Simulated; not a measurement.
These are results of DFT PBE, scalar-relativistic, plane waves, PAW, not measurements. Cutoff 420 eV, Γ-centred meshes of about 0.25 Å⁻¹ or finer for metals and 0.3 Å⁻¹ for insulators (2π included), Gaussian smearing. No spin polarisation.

This relaxed Al3B2W cell comes from a structure search over trial cells.

```cif
data_structure
_symmetry_space_group_name_H-M 'Cm'
_symmetry_Int_Tables_number 8
_cell_length_a 9.2786
_cell_length_b 3.2367
_cell_length_c 6.2596
_cell_angle_alpha 90.000
_cell_angle_beta 129.418
_cell_angle_gamma 90.000
_cell_volume 145.23
loop_
_atom_site_label
_atom_site_type_symbol
_atom_site_symmetry_multiplicity
_atom_site_Wyckoff_symbol
_atom_site_fract_x
_atom_site_fract_y
_atom_site_fract_z
_atom_site_occupancy
Al1 Al 2 a 0.08210 0.50000 0.84811 1
Al2 Al 2 a 0.92345 0.50000 0.15479 1
Al3 Al 2 a 0.17955 0.00000 0.59011 1
B1 B 2 a 0.38218 0.50000 0.84226 1
B2 B 2 a 0.60920 0.50000 0.15112 1
W1 W 2 a 0.82351 0.00000 0.41362 1
```

**Question.** Is it a true minimum?

**Answer.** As far as tested, yes. The phonons at Γ show no imaginary mode. (Phonon run: 10×10×6 k mesh, Gaussian smearing of 0.10 eV.) After random moves of the atoms it relaxes back. Other q points weren't tested. The optical modes at Γ run from 169 to 804 cm⁻¹. Al on its first site is surrounded by 4 B at 2.38–2.44 Å, 3 W at 2.73–2.74 Å, 1 B at 2.81 Å and 2 Al at 2.81 Å; Al on its second site has 4 B at 2.37–2.38 Å, 3 Al at 2.73 Å, 3 W at 2.83–2.96 Å, 1 B at 2.90 Å and 3 Al at 2.93–3.07 Å; B on its first site is surrounded by 1 B at 1.73 Å, 2 Al at 2.21 Å, 1 W at 2.37 Å and 4 Al at 2.38–2.44 Å; around W lie 3 B at 2.26–2.37 Å, 9 Al at 2.73–2.96 Å and 2 W at 3.24 Å; 2 more sites not described.

These runs have no spin–orbit coupling, which can matter for W. Phonons of metals hang on the k mesh and the smearing.

Wall times, where recorded: PBE cell relaxation (6 atoms), 2.2 min on one thread; PBE phonon run, 2.7 min on 3 threads. They ran on Arm Neoverse V2. Launch command of the longer: `dft run input.yaml --threads 3 --pin off --max-ram 7680MiB --backend cpu --events-out ev --progress --plain --runs-dir out`. Each time covers all that its run computed. The hosts were shared, and the program was a development build.
